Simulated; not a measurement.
# Ga2SbAs: a single-point run

Aim: a sound single-point run of Ga2SbAs. The structure is shown as the input types it. The cell is built on a prototype (ordering on wurtzite) and needn't be the phase found in nature.

Computed with an electronic-structure code (density functional or hybrid calculation with the settings of its input, plane waves (as first typed), unless a step's input says otherwise).

5 further runs of the same task are left out: 1 for a known fault of the program, 4 that didn't finish.

## Step 1: The system as given

Symmetry: P3m1, No. 156, trigonal system. Conventional cell: a = 4.165 Å, b = 4.165 Å, c = 6.870 Å, α = 90.00°, β = 90.00°, γ = 120.00°. Around As (site symmetry 3m) lie 4 Ga at 2.46 to 2.52 Å. Around Sb (site symmetry 3m) lie 4 Ga at 2.60 to 2.66 Å. Around Ga (site symmetry 3m) lie 1 As at 2.46 Å and 3 Sb at 2.60 Å. Ga (site symmetry 3m) is surrounded by 3 As at 2.52 Å and 1 Sb at 2.66 Å.

Structure file:

```cif
data_structure
_symmetry_space_group_name_H-M 'P 1'
_symmetry_Int_Tables_number 1
_cell_length_a 4.1654
_cell_length_b 4.1654
_cell_length_c 6.8698
_cell_angle_alpha 90.000
_cell_angle_beta 90.000
_cell_angle_gamma 120.000
_cell_volume 103.23
loop_
_atom_site_label
_atom_site_type_symbol
_atom_site_fract_x
_atom_site_fract_y
_atom_site_fract_z
_atom_site_occupancy
As1 As 0.66667 0.33333 0.99939 1
Sb1 Sb 0.33333 0.66667 0.49858 1
Ga1 Ga 0.66667 0.33333 0.64068 1
Ga2 Ga 0.33333 0.66667 0.11135 1
```

## Step 2: The calculation

File input.yaml:

```yaml
crystal:
  lattice:
    - [4.1654452396, 0.0, 0.0]
    - [-2.0827226198, 3.6073813955, 0.0]
    - [0.0, 0.0, 6.8697822338]
  atoms:
    - { symbol: As, position: [0.6666666667, 0.3333333333, -0.0006127987] }
    - { symbol: Sb, position: [0.3333333333, 0.6666666667, 0.4985818675] }
    - { symbol: Ga, position: [0.6666666667, 0.3333333333, 0.6406815921] }
    - { symbol: Ga, position: [0.3333333333, 0.6666666667, 0.1113493391] }
kpoints:
  mp_grid: { grid: [6, 6, 2] }
hamiltonian:
  xc: hse06
scf:
  occupations: { method: fermi_dirac, width: 0.02 }
  n_extra_bands: 5
  max_iter: 81
output:
  forces: true
  stress: true
  eigenvalues: true
basis:
  ecutwfc: 80
```

Run with:

```
$ dft run input.yaml --threads 4 --pin off --max-ram 3686MiB --backend cpu --events-out ev --progress --plain --runs-dir out
```

**Question.** How will this run end, and is anything wrong with its input?

This run ends as converged, with warnings (cutoff below recommended, filled band counts differ across k points, stress exchange threshold loose). It gives a pressure of -68 GPa and a largest force of 7.5 eV/Å, which is large.

The suspect setting: basis.ecutwfc is 80. The basis cutoff is far too low: the plane waves can't represent the orbitals near the cores. The potentials' recommended cutoff is 420 eV.

To check: delete basis.ecutwfc (the default then holds).

Of two timed runs behind this (inputs of 4 atoms), the shorter took 5.9 s of wall time and the longer 22 s, on 4 threads of Intel Xeon 6975P-C (Granite Rapids). Of these: HSE06 single point, 22 s. The hosts were shared, so the times are rough. The program was a development build.
